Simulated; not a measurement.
This is a relaxation of cell and atoms with the program on CdSe placed in the structure of TlCl (space group No. 63); the level of theory is PBEsol. It starts from a guessed cell.

```yaml
crystal:
  lattice:
    - [2.09350747, -5.99032191, 0.0]
    - [2.09350747, 5.99032191, 0.0]
    - [0.0, 0.0, 4.62390493]
  atoms:
    - { symbol: Cd, position: [0.38685498, 0.61314502, 0.75] }
    - { symbol: Cd, position: [0.61314502, 0.38685498, 0.25] }
    - { symbol: Se, position: [0.85650439, 0.14349561, 0.25] }
    - { symbol: Se, position: [0.14349561, 0.85650439, 0.75] }
kpoints:
  mp_grid: { grid: [6, 6, 4] }
hamiltonian:
  xc: pbesol
scf:
  occupations: { method: fermi_dirac, width: 0.03 }
relax:
  f_tol: 0.01
  cell: {}
  max_steps: 120
```

The trajectory has 11 recorded frames, each with positions in Å and forces in eV/Å. The last, and any step after a large change of cell, is solved on a basis re-selected at its cell; pressure is positive in compression.

Step 1: energy 0.0 meV/atom from step 1, largest force component 0.778 eV/Å, pressure -9.67 GPa
```xyz
4
Lattice="2.0935 -5.9903 0.0000 2.0935 5.9903 0.0000 0.0000 0.0000 4.6239" Properties=species:S:1:pos:R:3:forces:R:3 pbc="T T T"
Cd    2.0935    1.3555    3.4679    0.0000    0.7779    0.0000
Cd    2.0935   -1.3555    1.1560    0.0000   -0.7779    0.0000
Se    2.0935   -4.2712    1.1560    0.0000   -0.1837    0.0000
Se    2.0935    4.2712    3.4679    0.0000    0.1837    0.0000
```

Step 2: energy -228.1 meV/atom from step 1, largest force component 0.450 eV/Å, pressure -6.41 GPa
```xyz
4
Lattice="2.0037 -5.7577 0.0000 2.0037 5.7577 0.0000 0.0000 0.0000 4.3978" Properties=species:S:1:pos:R:3:forces:R:3 pbc="T T T"
Cd    2.0037    1.3946    3.2984    0.0000    0.4504    0.0000
Cd    2.0037   -1.3946    1.0995    0.0000   -0.4504    0.0000
Se    2.0037   -4.1763    1.0995    0.0000   -0.1744    0.0000
Se    2.0037    4.1763    3.2984    0.0000    0.1744    0.0000
```

Step 3: energy -319.7 meV/atom from step 1, largest force component 0.263 eV/Å, pressure -0.60 GPa
```xyz
4
Lattice="1.9273 -5.6632 0.0000 1.9273 5.6632 0.0000 0.0000 0.0000 4.1700" Properties=species:S:1:pos:R:3:forces:R:3 pbc="T T T"
Cd    1.9273    1.4485    3.1275    0.0000    0.1296    0.0000
Cd    1.9273   -1.4485    1.0425    0.0000   -0.1296    0.0000
Se    1.9273   -4.1504    1.0425    0.0000   -0.2629    0.0000
Se    1.9273    4.1504    3.1275    0.0000    0.2629    0.0000
```

Step 4: energy -347.5 meV/atom from step 1, largest force component 0.144 eV/Å, pressure +1.80 GPa
```xyz
4
Lattice="1.9096 -5.8366 0.0000 1.9096 5.8366 0.0000 0.0000 0.0000 4.0282" Properties=species:S:1:pos:R:3:forces:R:3 pbc="T T T"
Cd    1.9096    1.6379    3.0211    0.0000    0.0728    0.0000
Cd    1.9096   -1.6379    1.0070    0.0000   -0.0728    0.0000
Se    1.9096   -4.3381    1.0070    0.0000   -0.1438    0.0000
Se    1.9096    4.3381    3.0211    0.0000    0.1438    0.0000
```

Step 5: energy -369.7 meV/atom from step 1, largest force component 0.031 eV/Å, pressure +1.01 GPa
```xyz
4
Lattice="1.9276 -6.1275 0.0000 1.9276 6.1275 0.0000 0.0000 0.0000 3.9409" Properties=species:S:1:pos:R:3:forces:R:3 pbc="T T T"
Cd    1.9276    1.9147    2.9557    0.0000   -0.0131    0.0000
Cd    1.9276   -1.9147    0.9852    0.0000    0.0131    0.0000
Se    1.9276   -4.6200    0.9852    0.0000    0.0315    0.0000
Se    1.9276    4.6200    2.9557    0.0000   -0.0315    0.0000
```

Step 6: energy -373.5 meV/atom from step 1, largest force component 0.178 eV/Å, pressure +1.01 GPa
```xyz
4
Lattice="1.9236 -6.3699 0.0000 1.9236 6.3699 0.0000 0.0000 0.0000 3.9079" Properties=species:S:1:pos:R:3:forces:R:3 pbc="T T T"
Cd    1.9236    2.0999    2.9309    0.0000   -0.1779    0.0000
Cd    1.9236   -2.0999    0.9770    0.0000    0.1779    0.0000
Se    1.9236   -4.7855    0.9770    0.0000   -0.0588    0.0000
Se    1.9236    4.7855    2.9309    0.0000    0.0588    0.0000
```

Step 7: energy -376.2 meV/atom from step 1, largest force component 0.052 eV/Å, pressure -0.18 GPa
```xyz
4
Lattice="1.9365 -6.4113 0.0000 1.9365 6.4113 0.0000 0.0000 0.0000 3.9264" Properties=species:S:1:pos:R:3:forces:R:3 pbc="T T T"
Cd    1.9365    2.0754    2.9448    0.0000   -0.0036    0.0000
Cd    1.9365   -2.0754    0.9816    0.0000    0.0036    0.0000
Se    1.9365   -4.7984    0.9816    0.0000    0.0524    0.0000
Se    1.9365    4.7984    2.9448    0.0000   -0.0524    0.0000
```

Step 8: energy -376.8 meV/atom from step 1, largest force component 0.011 eV/Å, pressure +0.11 GPa
```xyz
4
Lattice="1.9279 -6.4836 0.0000 1.9279 6.4836 0.0000 0.0000 0.0000 3.9210" Properties=species:S:1:pos:R:3:forces:R:3 pbc="T T T"
Cd    1.9279    2.1116    2.9408    0.0000   -0.0108    0.0000
Cd    1.9279   -2.1116    0.9803    0.0000    0.0108    0.0000
Se    1.9279   -4.8344    0.9803    0.0000    0.0060    0.0000
Se    1.9279    4.8344    2.9408    0.0000   -0.0060    0.0000
```

Step 9: energy -376.8 meV/atom from step 1, largest force component 0.002 eV/Å, pressure -0.03 GPa
```xyz
4
Lattice="1.9341 -6.5108 0.0000 1.9341 6.5108 0.0000 0.0000 0.0000 3.9153" Properties=species:S:1:pos:R:3:forces:R:3 pbc="T T T"
Cd    1.9341    2.1199    2.9364    0.0000    0.0023    0.0000
Cd    1.9341   -2.1199    0.9788    0.0000   -0.0023    0.0000
Se    1.9341   -4.8444    0.9788    0.0000    0.0008    0.0000
Se    1.9341    4.8444    2.9364    0.0000   -0.0008    0.0000
```

Step 10: energy -376.8 meV/atom from step 1, largest force component 0.000 eV/Å, pressure 0.00 GPa
```xyz
4
Lattice="1.9317 -6.5128 0.0000 1.9317 6.5128 0.0000 0.0000 0.0000 3.9180" Properties=species:S:1:pos:R:3:forces:R:3 pbc="T T T"
Cd    1.9317    2.1218    2.9385    0.0000    0.0001    0.0000
Cd    1.9317   -2.1218    0.9795    0.0000   -0.0001    0.0000
Se    1.9317   -4.8463    0.9795    0.0000    0.0002    0.0000
Se    1.9317    4.8463    2.9385    0.0000   -0.0002    0.0000
```

Step 11: energy -376.4 meV/atom from step 1, largest force component 0.000 eV/Å, pressure 0.00 GPa
```xyz
4
Lattice="1.9317 -6.5128 0.0000 1.9317 6.5128 0.0000 0.0000 0.0000 3.9180" Properties=species:S:1:pos:R:3:forces:R:3 pbc="T T T"
Cd    1.9317    2.1218    2.9385    0.0000    0.0003    0.0000
Cd    1.9317   -2.1218    0.9795    0.0000   -0.0003    0.0000
Se    1.9317   -4.8463    0.9795    0.0000    0.0001    0.0000
Se    1.9317    4.8463    2.9385    0.0000   -0.0001    0.0000
```

The walk took 10 steps and changed the volume by -15.0 %. The last SCF, on a fresh basis, lies 376 meV an atom below the first. At the end: space group Cmcm (No. 63), orthorhombic; a = 3.863 Å, b = 13.026 Å, c = 3.918 Å in the conventional setting, 24.65 Å³ an atom. Cd has 5 Se at 2.72–2.79 Å; Se has 5 Cd at 2.72–2.79 Å.

Run as `dft run input.yaml --threads 2 --pin off --max-ram 2211MiB --backend cpu --events-out ev --progress --plain --runs-dir out`.

Problem. What wall time did it need on 2 threads of Arm Neoverse V2 (shared host), and what peak of host memory did it reach?

Solution. About 52 s, with a peak of 0.5 GiB.

The cell comes from a prototype generator: it can be a known phase or a hypothetical one. Spin polarisation is off.

Overlapping bands make a metal at that level, for which these meshes are coarse; small forces, stresses and energy differences are uncertain. A small overlap in a semilocal functional can be an artefact that a hybrid or GW lifts.
